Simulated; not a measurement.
What DFT gives for MgH₄Br₂O₂

```yaml
crystal:
  lattice:
    - [3.78292, 4.36641, 0.00000]
    - [3.78292, -4.36641, 0.00000]
    - [0.55475, 0.00000, -3.67683]
  atoms:
    - { symbol: Mg, position: [0.00000, 0.00000, 0.00000] }
    - { symbol: Br, position: [0.23723, 0.23723, 0.44120] }
    - { symbol: Br, position: [0.76277, 0.76277, 0.55880] }
    - { symbol: O, position: [0.23420, 0.76580, 0.00000] }
    - { symbol: O, position: [0.76580, 0.23420, 0.00000] }
    - { symbol: H, position: [0.40955, 0.80195, 0.97700] }
    - { symbol: H, position: [0.19805, 0.59045, 0.02300] }
    - { symbol: H, position: [0.59045, 0.19805, 0.02300] }
    - { symbol: H, position: [0.80195, 0.40955, 0.97700] }
```

Level: PBE, no spin polarisation; 420 eV; 5×5×7 Γ-centred mesh; fermi-dirac occupations (width 0.011 eV); the program, fixed geometry.

(1) Is it stable against the elements?

(2) Is the cell too large or too small?

(3) Which orbitals make up the band edges?

(4) Is there a gap, and of what kind?

(5) Where is the largest force?

Origin: a known structure type with other elements, at an estimated volume, so it need not be a known compound.

## Answers

(1) -1.15 eV an atom against the elements' usual phases (free molecules for gases, crystals otherwise, with no correction for O₂ or N₂), so it is bound against them; other compounds may still compete. Relaxing would lower it.

(2) The pressure is 3.0 GPa (compression positive), so with the atoms held at these fractions the cell would first expand; the forces are large, so a full relaxation may end otherwise. The principal stresses 1.3, 2.7, 5.1 GPa differ, so its shape would change too.

(3) Within 0.7 eV of the edges, the states project mainly on Br p (89 %) below the gap and on H s (39 %), Mg s (20 %) and O s (14 %) above it.

(4) The gap is 4.13 eV, indirect (the least direct gap found is 4.27 eV). A semilocal functional usually gives too small a gap.

(5) The largest is on O4 (and as large on other atoms): 1.10 eV/Å, components (0.00, 1.10, 0.00). It makes 52° with the line to a nearest neighbour, H7 at 1.00 Å.

The run behind this (9 atoms in its input) took 2 min on one thread (processor not recorded). The program was a development build.
